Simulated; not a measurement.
Theory: DFT PBE, scalar-relativistic, plane waves, PAW. Settings: cutoff 420 eV, Γ-centred meshes spaced at most about 0.3 Å⁻¹, and about 0.25 Å⁻¹ or finer for metals (2π included), Gaussian smearing. No spin polarisation.

These are static total energies at zero pressure.

Compare these two cells of Sc₂Ga₅As, each relaxed at this level.

A.

Space group I4/mmm (No. 139). a = 5.768 Å, b = 5.768 Å, c = 8.620 Å, α = 90.00°, β = 90.00°, γ = 90.00°
| atom | site | symmetry | x | y | z |
| --- | --- | --- | --- | --- | --- |
| Sc | 4c | mmm. | 0.0000 | 0.5000 | 0.0000 |
| Ga | 2b | 4/mmm | 0.5000 | 0.5000 | 0.0000 |
| Ga | 8f | ..2/m | 0.7500 | 0.2500 | 0.2500 |
| As | 2a | 4/mmm | 0.0000 | 0.0000 | 0.0000 |

B.

Space group P4/mmm (No. 123). a = 4.060 Å, b = 4.060 Å, c = 8.691 Å, α = 90.00°, β = 90.00°, γ = 90.00°
```csv
atom,site,symmetry,x,y,z
Sc,1b,4/mmm,0.0000,0.0000,0.5000
Sc,1a,4/mmm,0.0000,0.0000,0.0000
Ga,4i,2mm.,0.0000,0.5000,0.7401
Ga,1d,4/mmm,0.5000,0.5000,0.5000
As,1c,4/mmm,0.5000,0.5000,0.0000
```

Question: Which arrangement of the elements on these sites is preferred, and by what margin?

Answer: They are level within the accuracy (3 meV/atom apart, with B the lower in these runs). The two share one framework of sites and differ in which element sits where. A has space group I4/mmm (No. 139), 17.9 Å³/atom and no gap on its mesh; B has space group P4/mmm (No. 123), 17.9 Å³/atom and no gap. Counting Ga or Sc atoms around As (for each partner element, those within 1.25 times its shortest distance or 1.15 times the sum of covalent radii, where it is the nearest in units of that sum or under 1.3; a plus sign parts groups by distance over the sum of covalent radii), A and B both have As 4+8. Both come from invented guesses. The lowest form computed isn't among them: it has space group P4/nmm (No. 129), 18.4 Å³/atom and lies 20 meV/atom below the best shown.

The k mesh leaves some 4 meV/atom of noise in the energy of each metallic cell. Cells relaxed within their symmetry can be saddle points.
